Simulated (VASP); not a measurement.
# SnSe: forms and broadenings of the independent-particle spectrum

SnSe, Fm-3m (no. 225), 2 atoms in the cell. PBE, independent-particle dielectric function; PAW potentials Sn_d, Se (PBE set).

## Input

INCAR.step1:
```
EDIFF    = 1E-8           # SCF threshold, eV
ENCUT    = 280            # plane-wave cutoff, eV
ISMEAR   = 0              # smearing method
KPAR     = 4            
LASPH    = T              # aspherical terms in the spheres
LCHARG   = F              # write CHGCAR
LEPSILON = T              # dielectric tensor by DFPT
LWAVE    = F              # write WAVECAR
PREC     = Accurate       # precision mode
SIGMA    = 0.02           # smearing width, eV
```

INCAR.step2, as INCAR.step1 but for:
```
- LEPSILON = T
- LWAVE = F
+ LWAVE = T
+ NBANDS = 42
```

INCAR.step3, as INCAR.step2 but for:
```
- EDIFF = 1E-8
- LWAVE = T
+ ALGO = None
+ CSHIFT = 0.1
+ EDIFF = 1E-7
+ ISTART = 1
+ LOPTICS = T
+ LWAVE = F
+ NEDOS = 2000
+ NELM = 1
```

INCAR.step4, as INCAR.step3 but for:
```
+ LNABLA = T
```

INCAR.step5, as INCAR.step4 but for:
```
- LNABLA = T
+ IPEAD = 1
+ LPEAD = T
```

INCAR.step6, as INCAR.step5 but for:
```
- IPEAD = 1
+ IPEAD = 2
```

INCAR.step7 changes the same tag again: IPEAD = 4.

INCAR.step8, as INCAR.step7 but for:
```
- CSHIFT = 0.1
- IPEAD = 4
- LPEAD = T
+ CSHIFT = 0.05
```

INCAR.step9, as INCAR.step8 but for:
```
- CSHIFT = 0.05
+ CSHIFT = 0.03
```

INCAR.step10 changes the same tag again: CSHIFT = 0.2.

INCAR.step11, as INCAR.step10 but for:
```
- CSHIFT = 0.2
- ISMEAR = 0
+ CSHIFT = 0.1
+ ISMEAR = -5
```

INCAR.step12, as INCAR.step11 but for:
```
- ISMEAR = -5
- SIGMA = 0.02
+ ISMEAR = 0
+ SIGMA = 0.2
```

INCAR.step13, as INCAR.step12 but for:
```
- SIGMA = 0.2
+ OMEGAMAX = 12
+ SIGMA = 0.02
```

INCAR.step14, as INCAR.step13 but for:
```
- OMEGAMAX = 12
+ OMEGAMAX = 60
```

KPOINTS:
```
k-points
0
Gamma
  12 12 12
```

POSCAR:
```
SnSe
1.0
    0.0000000000      3.0100000000      3.0100000000
    3.0100000000      0.0000000000      3.0100000000
    3.0100000000      3.0100000000      0.0000000000
Sn Se
1 1
Direct
    0.0000000000      0.0000000000      0.0000000000
    0.5000000000      0.5000000000      0.5000000000
```

Commands (each step's output is kept before the next begins):
```
cat potpaw_PBE.64/Sn_d/POTCAR potpaw_PBE.64/Se/POTCAR > POTCAR
cp INCAR.step1 INCAR
mpirun -np 4 vasp_std > vasp.out
rm WAVECAR CHG
cp INCAR.step2 INCAR
mpirun -np 4 vasp_std > vasp.out
cp INCAR.step3 INCAR
mpirun -np 4 vasp_std > vasp.out
cp INCAR.step4 INCAR
mpirun -np 4 vasp_std > vasp.out
cp INCAR.step5 INCAR
mpirun -np 4 vasp_std > vasp.out
cp INCAR.step6 INCAR
mpirun -np 4 vasp_std > vasp.out
cp INCAR.step7 INCAR
mpirun -np 4 vasp_std > vasp.out
cp INCAR.step8 INCAR
mpirun -np 4 vasp_std > vasp.out
cp INCAR.step9 INCAR
mpirun -np 4 vasp_std > vasp.out
cp INCAR.step10 INCAR
mpirun -np 4 vasp_std > vasp.out
cp INCAR.step11 INCAR
mpirun -np 4 vasp_std > vasp.out
cp INCAR.step12 INCAR
mpirun -np 4 vasp_std > vasp.out
cp INCAR.step13 INCAR
mpirun -np 4 vasp_std > vasp.out
cp INCAR.step14 INCAR
mpirun -np 4 vasp_std > vasp.out
```

## Result

- Direct gap on the mesh (eV): 0.44
- Gap on the mesh (eV): 0.39
- Bands: 42

One ground state, settings moved in the last step alone:

| Settings | ε at zero frequency | Mean energy of the absorption, weighted by Im ε (eV) | Time (s) |
|---|---|---|---|
| longitudinal form, CSHIFT 0.1 | 45.44 | 2.97 | 3 |
| transversal form (LNABLA) | 45.74 | 2.99 | 3 |
| finite differences (LPEAD), order 1 | 74.68 | 2.58 | 5 |
| finite differences (LPEAD), order 2 | 100.61 | 2.28 | 6 |
| finite differences (LPEAD), order 4 | 127.84 | 2.15 | 6 |
| CSHIFT 0.2 | 43.57 | 3.05 | 4 |
| tetrahedron method | 35.07 | 3.25 | 4 |
| SIGMA 0.2 | 45.04 | 3.00 | 5 |
| OMEGAMAX 12, which cuts the spectrum short | 45.23 | 2.96 | 4 |
| OMEGAMAX 60 | 45.44 | 2.97 | 4 |

The mean energy covers the spectrum up to 12 eV.

On the same mesh, density-functional perturbation theory with local fields gives ε = 45.03.

Limits: Spin-orbit coupling is left out, which can matter with atoms this heavy; the forms differ widely, so ε isn't converged on this mesh.

VASP 6.6.1 took 135 s on 4 cores (Intel Xeon Platinum 8488C (Sapphire Rapids)), a shared host.
